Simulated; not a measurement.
# Mg2TiN2: start and end of a relaxation

Recipe of this trial structure of Mg2TiN2: species swapped into a database cell of SrMg2N2 (P-3m1, No. 164), with Ti on the Sr sites. The dimensions are guesses.

POSCAR.start

```
Mg Ti N
1.0
     3.39698    0.00000    0.00000
    -1.69849    2.94187    0.00000
     0.00000    0.00000    5.96658
Mg Ti N
2 1 2
Direct
  0.66667 0.33333 0.86860
  0.33333 0.66667 0.13140
  0.00000 0.00000 0.50000
  0.66667 0.33333 0.22054
  0.33333 0.66667 0.77946
```

Method: DFT PBE, scalar-relativistic, plane waves, PAW. Cutoff 420 eV, Gaussian smearing, Γ-centred meshes. Cell and atoms relax first on a coarse mesh, the cell is then made exact in the group found at 0.06 to 0.08 Å, and last on a converged mesh; the steps can't lower the symmetry of their start. Collinear spin, starting moments Ti 1.0 μB; the moments died out early, so the last step has no spin.

POSCAR.end

```
Mg Ti N
1.0
     3.05229    0.00000    0.00000
    -1.52615    2.64336    0.00000
     0.00000    0.00000    7.58927
Mg Ti N
2 1 2
Cartesian
  1.5261 0.8811 6.2282
  0.0000 1.7622 1.3611
  0.0000 0.0000 3.7946
  1.5261 0.8811 2.6059
  0.0000 1.7622 4.9833
```

The symmetry stays P-3m1 (No. 164). The volume per atom grows by 2.7 %, from 11.9 to 12.2 Å³. The shortest distance goes from 2.03 Å (Mg–N) to 2.13 Å (Ti–N). The ratio c/a of the conventional cell changes by a factor of 1.42. The end is written in a standard setting, so origin, axes and order of atoms can differ from the start's.

- Volume per atom: 12.25 Å³
- Density: 3.38 g/cm³
- Energy over the elements: −0.99 eV/atom
- Gap on the 12×12×4 mesh of the 5-atom cell: 0 eV (a metal)

Energies over the elements count from the elements' standard structures at the same level (N₂ as a molecule), with no fitted energy shifts. It lies below the elements, which doesn't yet make it stable against other compounds or structures.

The last run used Gaussian smearing of 0.10 eV. A later test with randomly moved atoms came back to the same energy, though modes that don't fit the test's cell weren't probed.

Of two of the runs behind this (PBE cell relaxation; inputs of 5 atoms), the shorter took 41 s of wall time and the longer 43 s, on one thread of Intel Xeon at 2.7 GHz. Launch command: `dft run input.yaml --threads 1 --pin off --max-ram 2560MiB --backend cpu --events-out ev --progress --plain --runs-dir out`. The hosts were shared with other jobs. The program was a development build.
